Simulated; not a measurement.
Theory: DFT PBE, scalar-relativistic, plane waves, PAW. Settings: cutoff 420 eV, Γ-centred meshes spaced at most about 0.3 Å⁻¹ (2π included), Gaussian smearing. No spin polarisation.

All energies are static (0 K, no zero-point motion).

Two relaxed structures of Mo3WSe8:

A.

```
CELL_PARAMETERS angstrom
3.32070 0.00000 0.00000
-1.66035 2.87581 0.00000
0.00000 0.00000 30.33385
ATOMIC_POSITIONS crystal
Mo 0.66667 0.33333 0.50000
Mo 0.33333 0.66667 0.74955
Mo 0.33333 0.66667 0.25045
W 0.66667 0.33333 0.00000
Se 0.33333 0.66667 0.05532
Se 0.33333 0.66667 0.55501
Se 0.66667 0.33333 0.80456
Se 0.66667 0.33333 0.30547
Se 0.33333 0.66667 0.94468
Se 0.33333 0.66667 0.44499
Se 0.66667 0.33333 0.69453
Se 0.66667 0.33333 0.19544
```

B.

```
CELL_PARAMETERS angstrom
3.32053 0.00000 0.00000
-1.66026 2.87566 0.00000
0.00000 0.00000 31.44059
ATOMIC_POSITIONS crystal
Mo 0.00000 0.00000 0.50000
Mo 0.00000 0.00000 0.25050
Mo 0.00000 0.00000 0.74950
W 0.00000 0.00000 0.00000
Se 0.33333 0.66667 0.05337
Se 0.33333 0.66667 0.55308
Se 0.66667 0.33333 0.19742
Se 0.66667 0.33333 0.69643
Se 0.66667 0.33333 0.30357
Se 0.66667 0.33333 0.80258
Se 0.33333 0.66667 0.94663
Se 0.33333 0.66667 0.44692
```

**Question.** Which would you expect to be lower, and how large is the difference?

**Answer.** They are level within the accuracy (under 1 meV/atom apart). A has Mo and W ordered on 2H molybdenite sites, space group P-6m2 (No. 187), 24.1 Å³/atom and a gap of 1.22 eV on its mesh; B has space group P-6m2 (No. 187), 25.0 Å³/atom and a gap of 1.22 eV. In A, around Mo on a site of symmetry -6m2 lie 6 Se at 2.54 Å; W is surrounded by 6 Se at 2.55 Å; Se on its first site has 3 W at 2.55 Å; 4 more sites not described. In B, Mo on a site of symmetry -6m2 is surrounded by 6 Se at 2.54 Å; W has 6 Se at 2.55 Å; Se on its first site is surrounded by 3 W at 2.55 Å; 4 more sites not described. Both come from invented guesses. Shaken at random and relaxed again, A came back. Checks on A: no imaginary mode on a 3×3×1 q mesh. Checks on B: no imaginary mode at Γ (other wave vectors untested).

Weakly bound directions are ill-defined at this level, which has no dispersion term (P-6m2 at 24.1 Å³/atom, P-6m2 at 25.0 Å³/atom), and this can change margins and order among such cells. Spin–orbit coupling, which can matter for W, is left out. Kohn–Sham gaps at this level usually fall short of measured ones.
